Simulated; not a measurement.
# H started in the widest void in orthorhombic Pca2_1 HfO2, 97 atoms, charge 0

Theory: DFT, PBEsol, PAW, plane waves.

Command:

```sh
dft run in.yaml --threads 8 --pin off --max-ram 118750MiB --runs-dir r --events-out ev --progress --plain --backend cuda --devices 0, --max-vram 170GiB
```

The input less its lattice and atoms (starting moments on atoms near the defect: 1 μB in all):

```yaml
crystal:
  symmetry: { detect: false }
kpoints:
  mp_grid: { grid: [1, 1, 1], shift: [0.25, 0.25, 0.25] }
hamiltonian:
  xc: pbesol
magnetization:
  spin_polarized: true
scf:
  occupations: { method: fermi_dirac, width: 0.01 }
relax:
  f_tol: 0.03
  max_steps: 80
  escape_saddle: false
  adjacent_minimum: "off"
output:
  forces: true
  eigenvalues: true
  populations: true
```

Start:

```
Hf O H
1.0
    10.45658    0.00000    0.00000
     0.00000   10.03455    0.00000
     0.00000    0.00000   10.08314
Hf O H
32 64 1
Direct
  0.01892 0.13211 0.12018
  0.01363 0.13495 0.62563
  0.01930 0.63484 0.12445
  0.01544 0.63273 0.62090
  0.51535 0.13706 0.12588
  0.51376 0.13529 0.62440
  0.51575 0.63314 0.12021
  0.51475 0.63236 0.62474
  0.48037 0.36487 0.37769
  0.48409 0.36595 0.87164
  0.48443 0.86486 0.37233
  0.48389 0.86807 0.87675
  0.98402 0.36838 0.37062
  0.98349 0.36585 0.87576
  0.98350 0.86474 0.37229
  0.98171 0.86817 0.87172
  0.26236 0.36549 0.12466
  0.26671 0.36410 0.62305
  0.26521 0.86434 0.12215
  0.26576 0.86335 0.62579
  0.76348 0.36672 0.12557
  0.76578 0.36666 0.62378
  0.76262 0.86224 0.12402
  0.76645 0.86217 0.62220
  0.23048 0.13546 0.37039
  0.23065 0.13446 0.87229
  0.23167 0.63737 0.37252
  0.23437 0.63301 0.87378
  0.73153 0.12854 0.37402
  0.73213 0.13068 0.87331
  0.73290 0.63250 0.37341
  0.73439 0.63828 0.87351
  0.18458 0.03384 0.05491
  0.18293 0.03648 0.55527
  0.18733 0.53706 0.05375
  0.18439 0.53439 0.55340
  0.68408 0.03652 0.05246
  0.68305 0.03524 0.56023
  0.68502 0.53536 0.05817
  0.68513 0.53706 0.55861
  0.31636 0.46398 0.30660
  0.31383 0.46292 0.80674
  0.31763 0.96545 0.30255
  0.31672 0.96728 0.80658
  0.81593 0.46566 0.30403
  0.81803 0.46599 0.80768
  0.81415 0.96835 0.30560
  0.81905 0.96651 0.80371
  0.43306 0.46570 0.05777
  0.43522 0.46502 0.55429
  0.43559 0.96308 0.05484
  0.43336 0.96490 0.55589
  0.93215 0.46484 0.05356
  0.93191 0.46312 0.55282
  0.93456 0.96585 0.05373
  0.93419 0.96098 0.55291
  0.06397 0.03262 0.30445
  0.06448 0.03306 0.80363
  0.06543 0.53750 0.30650
  0.06207 0.53386 0.80512
  0.56860 0.03406 0.30646
  0.56581 0.03823 0.80230
  0.56531 0.53808 0.30616
  0.56596 0.53619 0.80445
  0.38462 0.23583 0.24934
  0.38204 0.23036 0.75208
  0.37995 0.73301 0.24911
  0.38370 0.73050 0.74907
  0.88112 0.23101 0.24779
  0.88219 0.22967 0.74774
  0.88350 0.73176 0.24842
  0.88400 0.73136 0.75150
  0.13346 0.27114 0.24835
  0.13633 0.26830 0.74783
  0.13488 0.76856 0.25272
  0.13146 0.76898 0.74807
  0.63200 0.27163 0.24579
  0.63420 0.27142 0.74631
  0.63331 0.77412 0.25066
  0.63365 0.76972 0.74893
  0.11836 0.26731 0.50052
  0.11497 0.27302 0.00132
  0.11581 0.76915 0.49865
  0.11383 0.77124 0.00049
  0.61772 0.27238 0.49516
  0.61693 0.27035 0.00251
  0.61617 0.77259 0.50035
  0.61807 0.76822 0.99832
  0.36950 0.22835 0.49787
  0.36825 0.23253 0.00006
  0.36670 0.73112 0.49993
  0.36691 0.72800 0.99581
  0.86568 0.22602 0.50392
  0.86890 0.23191 0.00193
  0.86765 0.72874 0.49971
  0.86449 0.73109 0.00169
  0.50126 0.17967 0.38598
```

Steps:

```
 step  energy less the first (eV)  largest force component (eV/Å)
start                       0.000                           1.649
    1                      -1.091                           0.758
    2                      -1.454                           0.407
    3                      -1.629                           0.287
    4                      -1.686                           0.207
    5                      -1.694                           0.244
    6                      -1.707                           0.113
    7                      -1.712                           0.083
    8                      -1.748                           0.231
    9                      -1.770                           0.273
   10                      -1.783                           0.143
   11                      -1.786                           0.056
   12                      -1.786                           0.007
```

End:

```
Hf O H
1.0
    10.45658    0.00000    0.00000
     0.00000   10.03455    0.00000
     0.00000    0.00000   10.08314
Hf O H
32 64 1
Direct
  0.01587 0.13497 0.12369
  0.01646 0.13523 0.62441
  0.01517 0.63578 0.12329
  0.01606 0.63676 0.62384
  0.51433 0.13743 0.11519
  0.51762 0.13832 0.61767
  0.51664 0.63210 0.12309
  0.51682 0.63314 0.62610
  0.48412 0.36203 0.37541
  0.48278 0.36677 0.87095
  0.47777 0.85263 0.37510
  0.48345 0.86821 0.87310
  0.98452 0.36721 0.37417
  0.98351 0.36789 0.87528
  0.98176 0.86744 0.37366
  0.98301 0.86788 0.87391
  0.26612 0.36761 0.12412
  0.26518 0.36864 0.62431
  0.26526 0.86715 0.12320
  0.26691 0.86812 0.62324
  0.76620 0.36661 0.12507
  0.76862 0.37048 0.62633
  0.76487 0.86803 0.12444
  0.76560 0.86786 0.62412
  0.23269 0.13311 0.37382
  0.23310 0.13479 0.87226
  0.23069 0.63192 0.37253
  0.23319 0.63577 0.87377
  0.73711 0.13905 0.37988
  0.73249 0.13512 0.87222
  0.73250 0.63339 0.37507
  0.73327 0.63616 0.87464
  0.18306 0.03658 0.05453
  0.18327 0.03732 0.55547
  0.18329 0.53690 0.05543
  0.18268 0.53745 0.55417
  0.68166 0.03678 0.05396
  0.68571 0.03926 0.55512
  0.68444 0.53692 0.05633
  0.68696 0.54267 0.55992
  0.31546 0.46207 0.30592
  0.31574 0.46620 0.80540
  0.31489 0.96157 0.30586
  0.31538 0.96520 0.80385
  0.81498 0.46406 0.30678
  0.81629 0.46642 0.80845
  0.81246 0.96744 0.30489
  0.81636 0.96596 0.80463
  0.43379 0.46338 0.05488
  0.43433 0.46499 0.55689
  0.43192 0.96560 0.05322
  0.43298 0.96457 0.55096
  0.93373 0.46461 0.05686
  0.93478 0.46707 0.55443
  0.93275 0.96507 0.05559
  0.93335 0.96617 0.55438
  0.06498 0.03687 0.30499
  0.06553 0.03726 0.80529
  0.06470 0.53676 0.30381
  0.06565 0.53745 0.80506
  0.56021 0.02915 0.29976
  0.56604 0.03669 0.80314
  0.56591 0.53466 0.30568
  0.56566 0.53782 0.80702
  0.38318 0.22605 0.24802
  0.38153 0.23082 0.74791
  0.37902 0.72482 0.24825
  0.38263 0.73148 0.74928
  0.88398 0.23208 0.25048
  0.88289 0.23180 0.75058
  0.88068 0.73114 0.24973
  0.88244 0.73181 0.74964
  0.13335 0.27043 0.24980
  0.13212 0.27188 0.74995
  0.13080 0.77102 0.24884
  0.13260 0.77200 0.74916
  0.63230 0.26510 0.24911
  0.63239 0.27212 0.75022
  0.62998 0.77043 0.25035
  0.63293 0.77219 0.75055
  0.11686 0.27106 0.49972
  0.11708 0.27113 0.99992
  0.11653 0.77188 0.49851
  0.11646 0.77131 0.99910
  0.62556 0.28682 0.50500
  0.61712 0.27328 0.99817
  0.61574 0.77139 0.50062
  0.61630 0.77109 0.00037
  0.36368 0.23419 0.49992
  0.36674 0.23105 0.99754
  0.36567 0.72740 0.49944
  0.36676 0.73056 0.99960
  0.87010 0.23195 0.50104
  0.86616 0.23040 0.00047
  0.86658 0.73249 0.49932
  0.86654 0.73141 0.99990
  0.52104 0.09586 0.37164
```

Self-consistency was reached.

Time: 22 s of wall time on one NVIDIA GB200 with 8 processor threads, on a host shared with other runs; peak host memory 2.3 GiB.

How much energy did the relaxation gain, and which atom moved most?

1.79 eV in 12 steps, from a start with small random displacements (neighbours that lie too close to an added atom are first pushed off); atom 97 (H) moved 0.88 Å, the median atom 0.04 Å (drift of the whole cell removed).

The moment started at 1 μB and ended at 1.0 μB; no other spin state is shown. The one k point has no symmetry partners, which can distort the end along one axis.
